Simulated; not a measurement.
The elements of this relaxed trial crystal are hidden behind letters.

```
lattice vectors (Å)
   3.8442    0.0000    0.0000
   0.0000    3.8442    0.0000
   0.0000    0.0000   10.8939
fractional positions
X 0.0000 0.0000 0.5000
Z 0.0000 0.0000 0.0000
Z 0.5000 0.5000 0.2526
Z 0.5000 0.5000 0.7474
Q 0.0000 0.0000 0.2562
Q 0.5000 0.5000 0.5000
Q 0.0000 0.0000 0.7438
Q 0.5000 0.5000 0.0000
```

Theory: DFT PBE, scalar-relativistic, plane waves, PAW. Cutoff 420 eV, Γ-centred 10×10×4 mesh (8-atom cell), Gaussian smearing of 0.01 eV, no spin polarisation.

```
Space group                                : P4/mmm (No. 123)
Conventional cell                          : a = 3.844 Å, c = 10.894 Å
Volume per atom                            : 20.12 Å³
Density                                    : 5.05 g/cm³
Formation energy                           : −0.738 eV/atom
Gap on the 10×10×4 mesh of the 8-atom cell : 0.25 eV
```

Energies are uncorrected and count from the elements' standard states at the same level.

Q: X is an s-block element of period 3, Z is a d-block element of period 5 and Q is a p-block element of period 3. Which elements are they?

A: X = Mg, Z = Cd, Q = S, so the formula is MgCd3S4. Density times volume gives a mean mass of 5.05 × 20.12/1.6605 = 61.2 u per atom, and this set has 61.2 u. Around Mg lie 6 S at 2.66–2.72 Å; around Cd on a site of symmetry 4/mmm lie 6 S at 2.72–2.79 Å; around S on a site of symmetry 4mm lie 1 Mg at 2.66 Å and 5 Cd at 2.72–2.79 Å; 3 more sites not described. Other sets within the hints have nearly the same mass, so mass alone doesn't settle it; this one was computed.

Kohn–Sham gaps at this level usually fall short of measured ones. A later test with randomly moved atoms came back to the same energy, though modes that don't fit the test's cell weren't probed. Another cell of MgCd3S4 relaxed alike, in P-43m, lies 112 meV/atom lower, so this cell isn't the stable form at this level.

Wall times with 8 atoms in the input, where recorded: PBE single point, 2.7 s; PBE cell relaxation (3 runs), 16 to 65 s each. They ran on one thread of AMD EPYC 9R45 (Zen 5). Launch command: `dft run input.yaml --threads 1 --pin off --max-ram 2560MiB --backend cpu --events-out ev --progress --plain --runs-dir out`. Each time covers all that its run computed. The hosts were shared with other jobs. The program was a development build.
